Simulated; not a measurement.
The calculation used DFT PBE, scalar-relativistic, plane waves, PAW. All cells share a 420 eV cutoff and Γ-centred k meshes spaced at most about 0.3 Å⁻¹ (about 0.25 or finer for metals, 2π included). No spin polarisation.

All energies are static (0 K, no zero-point motion).

**Question.** Order these relaxed structures of Si₄BW by energy, lowest first, with the energy over the lowest of them.
1.

```
Si B W
1.0
     0.00000    3.39846    3.39846
     3.39846    0.00000    3.39846
     3.39846    3.39846    0.00000
Si B W
4 1 1
Direct
  0.37567 0.37567 0.37567
  0.87299 0.37567 0.37567
  0.37567 0.37567 0.87299
  0.37567 0.87299 0.37567
  0.75000 0.75000 0.75000
  0.00000 0.00000 0.00000
```

2.

```
Si B W
1.0
     3.76990    0.00000    0.00000
     0.00000    3.76990    0.00000
     0.00000    0.00000    5.88906
Si B W
4 1 1
Cartesian
  1.8850 0.0000 4.1906
  0.0000 1.8850 1.6984
  1.8850 0.0000 1.6984
  0.0000 1.8850 4.1906
  1.8850 1.8850 2.9445
  0.0000 0.0000 0.0000
```

**Answer.** 2 (0 meV/atom), 1 (554 meV/atom). Forms: cell 2 P4/mmm; cell 1 F-43m. Cell 2 holds Si–Si pairs (shortest 2.49 Å); cell 1 holds Si–Si bonds in all directions (shortest 2.39 Å). Both come from invented guesses. The lowest form computed isn't among them: it has space group P4/m (No. 83), 14.4 Å³/atom and lies 114 meV/atom below the best shown. Even the lowest of the cells shown lies +0.36 eV/atom against the elements.

These runs have no spin–orbit coupling, which can matter for W. Cells relaxed within their symmetry can be saddle points. Some structure types and database cells were kept out of the candidates from the start, so a known form may be missing.
